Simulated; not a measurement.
# TlCl (Pm-3m): how far a G0W0 gap depends on its settings

How well converged is a G0W0 gap of TlCl (CsCl type)?

Code: the unnamed code. G0W0, plane waves. The values are computed, spin-unpolarised, and not measurements.

1 further run of the same task is left out (for a known fault of the program). Runs told in other sessions of the task aren't counted.

## (1) The cell

The cell was relaxed beforehand with r2SCAN.

Space group Pm-3m (No. 221), cubic; a = 3.839 Å in the conventional setting, 28.29 Å³ an atom. Tl has 8 Cl at 3.32 Å; Cl has 8 Tl at 3.32 Å.

Coordinates:

```cif
data_structure
_symmetry_space_group_name_H-M 'Pm-3m'
_symmetry_Int_Tables_number 221
_cell_length_a 3.8388
_cell_length_b 3.8388
_cell_length_c 3.8388
_cell_angle_alpha 90.000
_cell_angle_beta 90.000
_cell_angle_gamma 90.000
_cell_volume 56.57
loop_
_atom_site_label
_atom_site_type_symbol
_atom_site_symmetry_multiplicity
_atom_site_Wyckoff_symbol
_atom_site_fract_x
_atom_site_fract_y
_atom_site_fract_z
_atom_site_occupancy
Tl1 Tl 1 a 0.00000 0.00000 0.00000 1
Cl1 Cl 1 b 0.50000 0.50000 0.50000 1
```

## (2) From PBE, 60 empty bands, 2000 eV

input.yaml reads:

```yaml
crystal:
  lattice:
    - [3.8388256296, 0.0, 0.0]
    - [0.0, 3.8388256296, 0.0]
    - [0.0, 0.0, 3.8388256296]
  atoms:
    - { symbol: Tl, position: [0.0, 0.0, 0.0] }
    - { symbol: Cl, position: [0.5, 0.5, 0.5] }
kpoints:
  mp_grid: { grid: [2, 2, 2] }
hamiltonian:
  xc: pbe
scf:
  occupations: { method: fixed }
gw:
  n_empty_bands: 60
  ecut_chi: 2000
  qp_bands: [v1, c1]
  qp_kpoints: band_edges
  screening: { model: contour_deformation }
```

The run is started by

```sh
> dft run input.yaml --threads 4 --pin off --max-ram 3686MiB --backend cpu --events-out ev --progress --plain --runs-dir out
```

What it wrote:

```text
Warning: RAYON_NUM_THREADS=4 ignored (pool sized by the plan → 4); use --threads N
Engine: dft, aarch64-unknown-linux-gnu
Pseudopotentials: kind: paw
Pseudopotential: Tl, paw, valence charge 13, recommended cutoff 420 eV (normal), Tl.paw
Pseudopotential: Cl, paw, valence charge 7, recommended cutoff 420 eV (normal), Cl.paw
Functional definition: PBE
  parameter kappa = 0.804
  parameter beta = 0.06672455060314922
  exchange = pbe_x(kappa = kappa, mu = beta*pi^2/3)
  correlation = pbe_c(beta = beta)
Error: memory limit exceeded: the `pass consumer` phase of `gw bands` needs 8.84 GiB against the run's memory maximum of 3.60 GiB; largest carriers: gw stage rest 6.81 GiB, gw screening matrices 1.95 GiB, consumer's unmodelled tail 0.05 GiB, source scf tables 0.02 GiB, held by the process 0.01 GiB; `held by the process` is memory that this process holds beside the run: what it has loaded, arrays and earlier outcomes, and with them free memory that earlier runs left with its threads, which this run may or may not reuse. A new process that loads and holds less sheds it, and a process that lets go of what it holds sheds that part; a larger memory limit makes room beside it; wavefunction blocks cannot be spilled: a `gw` calculation is not among those that spill (`scf`, `evaluate`, and `md` and `relax` at a fixed cell)
with nothing else changed it takes a maximum of at least 8.85 GiB, with nothing to spare, and 9.73 GiB leaves up to a tenth: --max-ram 9.73GiB where that set the maximum, else more of the term that did, and with no share typed, where 9.73 GiB is over 0.88 of the host's memory or its container's limit, a share of 0.88 or more that holds the maximum too (--max-ram-frac F), where one does; The budget is ten elevenths of this run's memory maximum, which was set by `override`, `--max-ram`. Only more of that lifts it, as far as the next of its terms, where there is one: `probe`, the memory found free on the host or within its container's limit (plus what this process already holds); `hard-limit-fraction`, `--max-ram-frac`'s share of the host's memory or its container's limit, at most the whole. Or run on fewer --threads (every phase holds memory for each worker), or reduce the deck (k-points, bands, cutoff, basis.xc_grid; a resume cannot: its deck is fixed); --dry-run prints the memory plan (there is none under scf.eigensolver.kind: dense, nor of a phonons: deck that is refused for the q-mesh of its integrals; under relax.cell it leaves out what runs after the relaxation; the manual's page Python interface lists what else it leaves out, under The engine at run.memory_plan())
`gw bands` follows the SCF: where the deck gives it k-points, a mesh or a band count of its own, those are what to reduce (not on a resume, whose deck is fixed)
`gw screening matrices` is room for as many as the budget bears, one at the least; each grows as the cube of gw.ecut_chi
```

Run time: 0.84 s. Hardware: 4 threads of Arm Neoverse N1, shared host; peak memory 0.16 GiB.


## (3) From HSE06, 60 empty bands, 80 eV

input.yaml: that of step 2 with these lines changed.

```diff
@@ -11,3 +11,3 @@
 hamiltonian:
-  xc: pbe
+  xc: hse06
 scf:
@@ -16,5 +16,5 @@
   n_empty_bands: 60
-  ecut_chi: 2000
+  ecut_chi: 80
   qp_bands: [v1, c1]
   qp_kpoints: band_edges
-  screening: { model: contour_deformation }
+  screening: { model: godby_needs }
```

The run is started by

```sh
> dft run input.yaml --threads 4 --pin off --max-ram 3686MiB --backend cpu --events-out ev --progress --plain --runs-dir out
```

What it wrote:

```text
Warning: RAYON_NUM_THREADS=4 ignored (pool sized by the plan → 4); use --threads N
exact exchange: scf.exx.singularity resolves to wigner_seitz, which cuts the screened interaction at the faces of the exchange supercell's Wigner-Seitz cell, so that each pair interacts once, at the shortest of its separations (the periodic images that this leaves out come, for a point-like exchange hole, to about 0.073 eV on a filled level). The cut falls within the interaction's reach, and what an exchange supercell this small leaves in the energy, the band gaps and, where it is computed, the pressure is not bounded here. The exchange supercell (the smallest cell that an SCF of this deck is solved on times the 2×2×2 mesh of the exchange sum) has its nearest image at L = 7.68 Å, 1.60 times the interaction's range 1/ω = 4.81 Å. A denser mesh of the exchange sum (kpoints.mp_grid; where a k-mesh is refused, the cell repeated along its short axes), shrinks what is left. The k-mesh (kpoints.mp_grid) can leave an error of its own, as it does under a semilocal functional: two runs of this structure under PBE, one on that k-mesh and one on a denser one or on the cell repeated (per cell), show about how large it is in the energy; in a metal the hybrid's can be larger than they show. Converge the k-mesh under the hybrid itself. See scf.exx.q_mesh
[... 4 set-up lines as earlier in the session ...]
Functional definition: HSE06
  parameter a = 0.25
  parameter omega = 0.11/bohr
  exchange = pbe_x - a*pbe_x_sr(omega) + a*exact_x_sr(omega)
  correlation = pbe_c
davidson cushion auto → on  (no smearing: the cushion is to keep the highest requested band from converging to the state above it; pin scf.eigensolver.cushion to override)
Crystal: 2 atoms, lattice volume = 56.571 Å³
Basis set: ecut = 420 eV, 1141 PW (Γ)
Bands: 14, of which v1, the nominal top of the filled ones, is band 10 counted from 1 (9 counted from 0)
Symmetry: 48 space group operations
Space group: Pm-3m (ITA 221), of the structure as read, at distance tolerance 3.8e-5 Å
k-points: 4 of 8
Non-local potential: Tl, projectors of the file, l = 0: 2, l = 1: 2, l = 2: 2, l = 3: 1
Non-local potential: Cl, projectors of the file, l = 0: 2, l = 1: 2, l = 2: 2
PAW form: soft (Blöchl's): semilocal exchange-correlation on the pseudo side does not see the compensation charge
PAW frozen core: Tl, regenerated for the run's functional, and the local potential with it (the file was generated under x = pbe(κ = 0.804, μ = 0.2195149727645171), c = pbe(β = 0.06672455060314922))
PAW frozen core: Cl, regenerated for the run's functional, and the local potential with it (the file was generated under x = pbe(κ = 0.804, μ = 0.2195149727645171), c = pbe(β = 0.06672455060314922))
PAW one-centre angular grid: Tl, 590 points (default); XC on 64 Gauss nodes
PAW one-centre angular grid: Cl, 110 points (default); XC on 64 Gauss nodes
Initial density: superposition of atomic densities (neutral atoms: chi_scale 0, normalization atom), corrected by the library's trained network
Initial wavefunctions: pseudopotential atomic-orbital guess
Functional: x = pbe(κ = 0.804, μ = 0.2195149727645171), c = pbe(β = 0.06672455060314922), warm-up for x = pbe(κ = 0.804, μ = 0.2195149727645171) + 0.25 (exact − pbe) at short range (hse, ω = 0.20786987370883472 Å⁻¹), c = pbe(β = 0.06672455060314922); HSE06 as pw.x's `hse` composes it (authors' and Libxc's form: `xc: wpbeh`)
SCF iter   1: F=—  HF=-12525.224272 eV  |F-HF|=—  |Δ(HF+E_count)|=         —  Δρ=4.44e-3  dr2=2.05e-2  ethr=1.77e-3  ⟨swp⟩=10.0  Hψ=257  notcnv=0
preconditioner: auto → none  [insulator: Δε(μ)=2.066 eV  Ē_g=13.495 eV  n_scr=6 (ndim 8)  ℏωp=22.1 eV  f_vac=0.000]
iter 2 solved again at ethr=5.07e-6 eV; its pass at ethr=1.02e-4 eV (dr2=1.01e-3 eV) is discarded
SCF iter   2: F=—  HF=-12525.218792 eV  |F-HF|=—  |Δ(HF+E_count)|=   5.48e-3  Δρ=1.55e-3  dr2=1.02e-3  ethr=5.07e-6  ⟨swp⟩=3.0  Hψ=288  notcnv=0  defer=4
SCF iter   3: F=-12525.218913 eV  HF=-12525.218811 eV  |F-HF|=1.02e-4  |Δ(HF+E_count)|=   1.86e-5  Δρ=7.07e-4  dr2=1.99e-4  ethr=5.07e-6  ⟨swp⟩=3.0  Hψ=138  notcnv=0  defer=1
SCF 1 stopped early in 3 iterations: F = -12525.218913 eV  dr2 = 1.99e-4
Initial density: handed on by an earlier stage of this run
Initial wavefunctions: those handed on with the density
Functional: x = pbe(κ = 0.804, μ = 0.2195149727645171) + 0.25 (exact − pbe) at short range (hse, ω = 0.20786987370883472 Å⁻¹), c = pbe(β = 0.06672455060314922); HSE06 as pw.x's `hse` composes it (authors' and Libxc's form: `xc: wpbeh`)
Exchange kernel: α = 0.2500, screened, ω = 0.2079 Å⁻¹, Wigner–Seitz truncation, v(0) = 752.0497 eV·Å³, q-mesh 2×2×2, nearest image of the exchange supercell L = 7.68 Å, pair-density grid 18×18×18, without the augmentation charges, whose exchange is taken in its separable form by FFT convolution over the k-point mesh (sized by the pseudopotential files, 25×25×25 at the most), smooth part of the exact exchange by density-matrix convolution
Frozen-core exchange: fock
SCF iter   1: F=—  HF=-12529.402138 eV  |F-HF|=—  |Δ(HF+E_count)|=         —  Δρ=4.92e-3  dr2=1.46e-2  ethr=9.96e-6  ⟨swp⟩=6.0  Hψ=258  notcnv=0
preconditioner: auto → none  [insulator: Δε(μ)=2.866 eV  Ē_g=15.429 eV  n_scr=6 (ndim 8)  ℏωp=22.1 eV  f_vac=0.000]
SCF iter   2: F=—  HF=-12529.396914 eV  |F-HF|=—  |Δ(HF+E_count)|=   5.22e-3  Δρ=1.43e-3  dr2=1.33e-3  ethr=9.96e-6  ⟨swp⟩=3.0  Hψ=182  notcnv=0
SCF iter   3: F=—  HF=-12529.400243 eV  |F-HF|=—  |Δ(HF+E_count)|=   3.33e-3  Δρ=7.71e-4  dr2=3.00e-4  ethr=4.85e-6  ⟨swp⟩=3.0  Hψ=156  notcnv=0
SCF iter   4: F=—  HF=-12529.400141 eV  |F-HF|=—  |Δ(HF+E_count)|=   1.02e-4  Δρ=1.06e-4  dr2=6.17e-6  ethr=1.42e-6  ⟨swp⟩=3.0  Hψ=141  notcnv=0
SCF iter   5: F=-12529.400143 eV  HF=-12529.400143 eV  |F-HF|=1.64e-8  |Δ(HF+E_count)|=   1.31e-6  Δρ=1.88e-5  dr2=1.46e-6  ethr=2.43e-8  ⟨swp⟩=4.0  Hψ=177  notcnv=0
SCF 2 stopped early in 5 iterations: F = -12529.400143 eV  dr2 = 1.46e-6
hybrid outer 1: dexx = +3.786e-3 eV, tail = 8.22e-6 eV
Exchange kernel: α = 0.2500, screened, ω = 0.2079 Å⁻¹, Wigner–Seitz truncation, v(0) = 752.0497 eV·Å³, q-mesh 2×2×2, nearest image of the exchange supercell L = 7.68 Å, pair-density grid 18×18×18, without the augmentation charges, whose exchange is taken in its separable form by FFT convolution over the k-point mesh (sized by the pseudopotential files, 25×25×25 at the most), smooth part of the exact exchange by density-matrix convolution
Frozen-core exchange: fock
SCF iter   1: F=—  HF=-12529.400033 eV  |F-HF|=—  |Δ(HF+E_count)|=         —  Δρ=2.89e-5  dr2=5.97e-7  ethr=2.06e-7  ⟨swp⟩=2.2  Hψ=129  notcnv=0
preconditioner: auto → none  [insulator: Δε(μ)=2.840 eV  Ē_g=15.376 eV  n_scr=6 (ndim 8)  ℏωp=22.1 eV  f_vac=0.000]
iter 2 solved again at ethr=1.33e-10 eV; its pass at ethr=2.87e-9 eV (dr2=2.66e-8 eV) is discarded
SCF iter   2: F=-12529.400033 eV  HF=-12529.400033 eV  |F-HF|=1.29e-8  |Δ(HF+E_count)|=   1.24e-7  Δρ=1.08e-5  dr2=3.24e-8  ethr=1.33e-10  ⟨swp⟩=2.8  Hψ=305  notcnv=0
SCF 3 converged in 2 iterations: F = -12529.400033 eV  dr2 = 3.24e-8
hybrid outer 2: dexx = +7.057e-8 eV, tail = 7.81e-8 eV, Δε = 2.34e-3 eV (about 3.30e-4 eV left of the loop's levels)
the search or the solves at the SCF's close seem to have found levels that the self-consistency loop had missed (the run counts 1). By its estimate they hold under 1e-12 electrons; where the run keeps them, the occupations were computed again with them
NSCF: frozen V_eff on 4 k-points
Exchange-term sweep: 0 of 4 (spin, k) points
Exchange-term sweep: 1 of 4 (spin, k) points
Exchange-term sweep: 2 of 4 (spin, k) points
Exchange-term sweep: 3 of 4 (spin, k) points
Exchange-term sweep: 4 of 4 (spin, k) points
G₀W₀ screening: q 1/4
G₀W₀ screening: q 2/4
G₀W₀ screening: q 3/4
G₀W₀ screening: q 4/4
G₀W₀ self-energy: k 1/4
G₀W₀ self-energy: k 2/4
G₀W₀ self-energy: k 3/4
G₀W₀ self-energy: k 4/4
hybrid SCF converged: 2 outer / 7 inner (+3 warm-up), last move |dexx| = 7.06e-8 eV, tail = 7.81e-8 eV
Stability not checked: this state was not tested for a lower state beside it, because the functional holds exact exchange (a hybrid, or Hartree-Fock), whose exchange loop this test does not read (fock_operator; see scf.lower_state_search)
Free energy (F): -12529.400033 eV
Frozen-core exchange: fock
Harris-Foulkes:  -12529.400033 eV  (|F-HF|=1.29e-8)
Internal energy: -12529.400033 eV  (E = F + TS)
E sigma→0 (E₀):  -12529.400033 eV
Fermi energy:    4.709014 eV
--- Per-component energies (eV) ---
  E_band       = -67.395560
  E_kinetic    = 495.189494
  E_local      = -1198.290510  (includes V_loc(G=0)·N_el)
  E_nonlocal   = 345.610911
  E_hartree    = 426.538662
  E_xc         = -270.650203
  E_vxc        = -211.582363  (∫ρ·V_xc dr)
  E_exx        = -43.241607  (= α·E_x^exact, valence–valence)
  E_paw        = -10851.140483  (= ΣΔE_a)
  E_vpaw       = -264.919691  (= ΣTr[D̂ρ^β])
  E_aug_tail   = 0.000124  (compensation charges beyond the density's cutoff)
  E_ewald      = -1433.809200
  E_core_change = 0.392779  (= ΣΔE_core)
  E_smearing   = -0.000000  (= −TS)
  E_closure    = -0.000000  (closes the sum)
  Σ components = -12529.400033   (vs F -12529.400033, Δ=1.82e-12)
--- Band table (eV) ---
  k-point 0: bands = ["-10.4928", "-6.6247", "-6.6247", "-6.3943", "-6.3943", "-6.3943", "-0.0209", "2.8603", "2.8603", "2.8603", "13.4506", "13.4506"]
  k-point 1: bands = ["-10.2202", "-6.6114", "-6.4742", "-6.4742", "-6.4608", "-6.3872", "-1.2140", "3.3138", "3.3138", "4.7090", "7.5495", "12.2126"]
  k-point 2: bands = ["-10.1117", "-6.5301", "-6.4503", "-6.4503", "-6.3995", "-6.3272", "1.2153", "1.3534", "1.3534", "3.3659", "10.4857", "10.4857"]
  k-point 3: bands = ["-9.8967", "-6.5717", "-6.5717", "-6.5717", "-6.3234", "-6.3234", "2.3313", "2.3313", "2.3313", "2.5077", "7.9804", "7.9804"]
  guard bands above this table: 2 of the run's 14 bands. The solve was not asked for them (output.publish_guard_bands: true or output.eigenvalues: true publishes all)
--- G₀W₀: ω_p = 22.0788 eV, 8 q-points, 60 empty bands' worth ---
  eigenvalues of the whole cell's RPA ε∞ on this k-mesh (on a slab, of 1 + 4πα/V) = 8.1842, 8.1842, 8.1842; static W/v taken at q = 0 is 0.122186
  GN-PPA: 19024/68461 pairs with Re ω̃² < 0 across q-mesh
  bands read: the sum over 70 bands ends inside a degenerate multiplet in 1 slot, whose members it reads at an even weight; the widest, k=0: bands 70 to 72 (counted from 1) at 1/3 each
  gw.qp_kpoints: band_edges: 4 of 4 stored k-points solved, in 1 pass; an edge of the gap read off the rows below is read off those points alone
    ik  band        ε_KS         Σx   Σc(E_QP)       V_xc       Z   E_QP_lin       E_QP  E_QP is
     0    10      2.8603   -20.4079     3.6175   -16.8329  0.7882     2.9031     2.9028  root
     0    11     13.4506    -4.6486    -4.2646    -8.8473  0.7700    13.3819    13.3847  root
     1    10      4.7090   -20.2045     2.3876   -17.8052  0.7993     4.6972     4.6972  root
     1    11      7.5495    -6.1613    -3.6084    -9.9046  0.8278     7.6844     7.6843  root
     2    10      3.3659   -21.1645     3.6421   -17.6095  0.7796     3.4530     3.4531  root
     2    11     10.4857    -8.3428    -3.6906   -12.3833  0.8126    10.8367    10.8355  root
     3    10      2.5077   -17.7718     1.5798   -15.7714  0.8149     2.0860     2.0871  root
     3    11      7.9804    -5.6235    -3.5690    -9.3337  0.8248     8.1218     8.1216  root
```

Run time: 9.9 s. Hardware: 4 threads of Arm Neoverse N1, shared host; peak memory 0.41 GiB.

On its 2×2×2 mesh the gap goes from 2.84 eV (HSE06) to 2.99 eV, a shift of +0.15 eV, with 60 empty bands and a screening cutoff of 80 eV. The renormalisation factors Z of the two edge bands lie between 0.77 and 0.83.

[end of part 1 of 2]
